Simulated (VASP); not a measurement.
# C₃H₇Cl: intrinsic reaction coordinate

C₃H₇Cl, molecule in box, 11 atoms in the cell. PBE, intrinsic reaction coordinate; PAW potentials C, H, Cl (PBE set).

Path: methyl rotation in C3H7Cl.

## Input

INCAR.step1:
```
PREC = Normal
ENCUT = 400
EDIFF = 1E-7
ISMEAR = 0
SIGMA = 0.01
ISYM = 0
LREAL = F
LASPH = T
NELM = 100
ALGO = Normal
LWAVE = F
LCHARG = F
IBRION = 2
NSW = 100
ISIF = 2
EDIFFG = -0.005
POTIM = 0.5
```

INCAR.step2:
```
PREC = Normal
ENCUT = 400
EDIFF = 1E-7
ISMEAR = 0
SIGMA = 0.01
ISYM = 0
LREAL = F
LASPH = T
NELM = 100
ALGO = Normal
LWAVE = F
LCHARG = F
IBRION = 5
NFREE = 2
POTIM = 0.015
NSW = 1
```

INCAR.step3:
```
PREC = Normal
ENCUT = 400
EDIFF = 1E-8
ISMEAR = 0
SIGMA = 0.01
ISYM = 0
LREAL = F
LASPH = T
NELM = 100
ALGO = Normal
LWAVE = F
LCHARG = F
IBRION = 44
NSW = 600
EDIFFG = -0.005
```

INCAR.step4:
```
PREC = Normal
ENCUT = 400
EDIFF = 1E-6
ISMEAR = 0
SIGMA = 0.01
ISYM = 0
LREAL = F
LASPH = T
NELM = 100
ALGO = Normal
LWAVE = F
LCHARG = F
IBRION = 40
IRC_DIRECTION = -1
IRC_STOP = 8
IRC_VNORM0 = 0.01
NSW = 900
ISIF = 2
```

INCAR.step5, as INCAR.step4 but for:
```
- IRC_DIRECTION = -1
+ IRC_DIRECTION = 1
```

KPOINTS:
```
k-points
0
Gamma
  1 1 1
```

POSCAR.step1:
```
H7C3Cl
1.0
   11.0000000000      0.0000000000      0.0000000000
    0.0000000000      9.5000000000      0.0000000000
    0.0000000000      0.0000000000      9.0000000000
C H Cl
3 7 1
Direct
    0.5229668586      0.4353938163      0.4999704499
    0.6568721314      0.4772018163      0.4999704499
    0.4418187677      0.5643690795      0.4999704499
    0.5021579495      0.3712071847      0.5976594499
    0.5021579495      0.3712071847      0.4022814499
    0.7150438586      0.3839643426      0.4999704499
    0.6795353132      0.5396093953      0.4016671166
    0.6795353132      0.5396093953      0.5982737833
    0.4575352223      0.6288864479      0.5984660055
    0.4575352223      0.6288864479      0.4014748944
    0.2842905859      0.5177187637      0.4999704499
```

POSCAR.step2:
```
H7C3Cl
1.0
   11.0000000000      0.0000000000      0.0000000000
    0.0000000000      9.5000000000      0.0000000000
    0.0000000000      0.0000000000      9.0000000000
C H Cl
3 7 1
Direct
    0.5229741269      0.4353626054      0.5000295501
    0.6568793996      0.4771706054      0.5000295501
    0.4418260360      0.5643378686      0.5000295501
    0.5021652178      0.3711759739      0.5977185501
    0.5021652178      0.3711759739      0.4023405501
    0.7029591697      0.4358577182      0.4017064341
    0.6674142983      0.5916587598      0.4997143906
    0.7036828711      0.4359163421      0.5980177240
    0.4575424905      0.6288552370      0.5985251056
    0.4575424905      0.6288552370      0.4015339945
    0.2842978542      0.5176875528      0.5000295501
```

POSCAR.step3:
```
H7C3Cl
1.0
   11.0000000000      0.0000000000      0.0000000000
    0.0000000000      9.5000000000      0.0000000000
    0.0000000000      0.0000000000      9.0000000000
C H Cl
3 7 1
Direct
    0.5229741269      0.4353626054      0.5000295501
    0.6568793996      0.4771706054      0.5000295501
    0.4418260360      0.5643378686      0.5000295501
    0.5021652178      0.3711759739      0.5977185501
    0.5021652178      0.3711759739      0.4023405501
    0.7029591697      0.4358577182      0.4017064341
    0.6674142983      0.5916587598      0.4997143906
    0.7036828711      0.4359163421      0.5980177240
    0.4575424905      0.6288552370      0.5985251056
    0.4575424905      0.6288552370      0.4015339945
    0.2842978542      0.5176875528      0.5000295501

    0.0003390216     -0.0008212251      0.0496506917
   -0.0002721639      0.0014137734     -0.0116518711
    0.0001147822     -0.0007756673     -0.0361960302
    0.0136817629      0.0977891700      0.1216469867
   -0.0123491237     -0.0995241540      0.1215571229
   -0.1492678498      0.4602527486     -0.2999816897
   -0.0027500364      0.0030482208      0.5405011184
    0.1491238635     -0.4518382295     -0.2996498064
    0.0041939842      0.0466015265     -0.0697486022
   -0.0036323355     -0.0482160112     -0.0697343056
   -0.0000024108     -0.0001269088     -0.0015043083
```

POSCAR.step4:
```
H7C3Cl                                  
   1.00000000000000     
    11.0000000000000000    0.0000000000000000    0.0000000000000000
     0.0000000000000000    9.5000000000000000    0.0000000000000000
     0.0000000000000000    0.0000000000000000    9.0000000000000000
  C               H               Cl            
     3     7     1
Direct
     0.5226241533370660    0.4349605521003640    0.5000200481311744
     0.6583340137655186    0.4767734851706857    0.4998641438318563
     0.4410478640620471    0.5641435091122204    0.5000340449982550
     0.5006585932115154    0.3703844147943161    0.5978571408618104
     0.5005226271446834    0.3702859802369255    0.4022993355402038
     0.7059063406355730    0.4363921799594617    0.4013996680577959
     0.6701271538238825    0.5919013392523957    0.4998079214772394
     0.7060488759495178    0.4364442781602874    0.5982491177264820
     0.4559446826709306    0.6293139227955987    0.5992010027246339
     0.4559064948823486    0.6293127351735528    0.4008557058846294
     0.2823283884975102    0.5181413057722433    0.5000857783400771
 
  0.33902160E-03 -0.82122510E-03  0.49650692E-01
 -0.27216390E-03  0.14137734E-02 -0.11651871E-01
  0.11478220E-03 -0.77566730E-03 -0.36196030E-01
  0.13681763E-01  0.97789170E-01  0.12164699E+00
 -0.12349124E-01 -0.99524154E-01  0.12155712E+00
 -0.14926785E+00  0.46025275E+00 -0.29998169E+00
 -0.27500364E-02  0.30482208E-02  0.54050112E+00
  0.14912386E+00 -0.45183823E+00 -0.29964981E+00
  0.41939842E-02  0.46601526E-01 -0.69748602E-01
 -0.36323355E-02 -0.48216011E-01 -0.69734306E-01
 -0.24108000E-05 -0.12690880E-03 -0.15043083E-02
```

Commands (each step's output is kept before the next begins):
```
cat potpaw_PBE.64/C/POTCAR potpaw_PBE.64/H/POTCAR potpaw_PBE.64/Cl/POTCAR > POTCAR
cp INCAR.step1 INCAR
cp POSCAR.step1 POSCAR
mpirun -np 4 vasp_gam > vasp.out
cp INCAR.step2 INCAR
cp POSCAR.step2 POSCAR
mpirun -np 4 vasp_gam > vasp.out
# the block under the positions in POSCAR is the starting axis: the most unstable mode of the Hessian, divided by the root of the mass
cp INCAR.step3 INCAR
cp POSCAR.step3 POSCAR
mpirun -np 4 vasp_gam > vasp.out
# POSCAR is the CONTCAR of the converged dimer run, with its unstable direction
cp INCAR.step4 INCAR
cp POSCAR.step4 POSCAR
mpirun -np 4 vasp_gam > vasp.out
# POSCAR is the CONTCAR of the converged dimer run, with its unstable direction
cp INCAR.step5 INCAR
mpirun -np 4 vasp_gam > vasp.out
```

## Result

- Barrier from the relaxed minimum (eV): 0.111

Energy along the reaction coordinate:

| Coordinate (Å) | Energy from the saddle (eV) |
|---|---|
| -1.665 | -0.111 |
| -1.530 | -0.109 |
| -1.327 | -0.100 |
| -1.189 | -0.090 |
| -0.964 | -0.069 |
| -0.785 | -0.050 |
| -0.583 | -0.030 |
| -0.432 | -0.017 |
| -0.265 | -0.007 |
| -0.065 | -0.000 |
| 0.043 | -0.000 |
| 0.221 | -0.005 |
| 0.429 | -0.017 |
| 0.590 | -0.031 |
| 0.812 | -0.053 |
| 0.974 | -0.070 |
| 1.176 | -0.089 |
| 1.324 | -0.099 |
| 1.538 | -0.109 |
| 1.668 | -0.111 |

VASP 6.6.1 took 1973 s on 4 cores (Intel Xeon Platinum 8375C @ 2.90GHz (Ice Lake)), a shared host.
